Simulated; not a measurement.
**Equation of state of yttrium, hcp**

Level of theory: DFT, PBEsol, plane waves (420 eV) with PAW, scalar-relativistic. The PAW files were generated under PBE, with cores re-solved for the functional.

The cell is scaled uniformly from the relaxed one, with fractional coordinates and shape fixed. Energies are extrapolated to zero smearing, pressures are those at the given smearing. Magnetic state: spin not included.

```json
{"V (Å³/atom)": "27.603", "E − E₀ (meV/atom)": "67.8", "P (GPa)": "6.49"}
{"V (Å³/atom)": "28.858", "E − E₀ (meV/atom)": "28.1", "P (GPa)": "3.98"}
{"V (Å³/atom)": "30.113", "E − E₀ (meV/atom)": "6.4", "P (GPa)": "1.85"}
{"V (Å³/atom)": "31.368", "E − E₀ (meV/atom)": "0.0", "P (GPa)": "0.02"}
{"V (Å³/atom)": "32.622", "E − E₀ (meV/atom)": "6.9", "P (GPa)": "-1.54"}
{"V (Å³/atom)": "33.877", "E − E₀ (meV/atom)": "25.2", "P (GPa)": "-2.88"}
{"V (Å³/atom)": "35.132", "E − E₀ (meV/atom)": "53.1", "P (GPa)": "-4.01"}
```

Question: Fit a third-order Birch-Murnaghan equation.

Answer: V₀ = 31.31 Å³/atom, B₀ = 42 GPa, B₀′ = 2.8.

Run times: 7 timed runs behind this (PBEsol equation of state; inputs of 2 atoms) took 1.9 to 2.3 s of wall time each (median 2.1 s), on 4 threads (processor not recorded). The program was a development build.
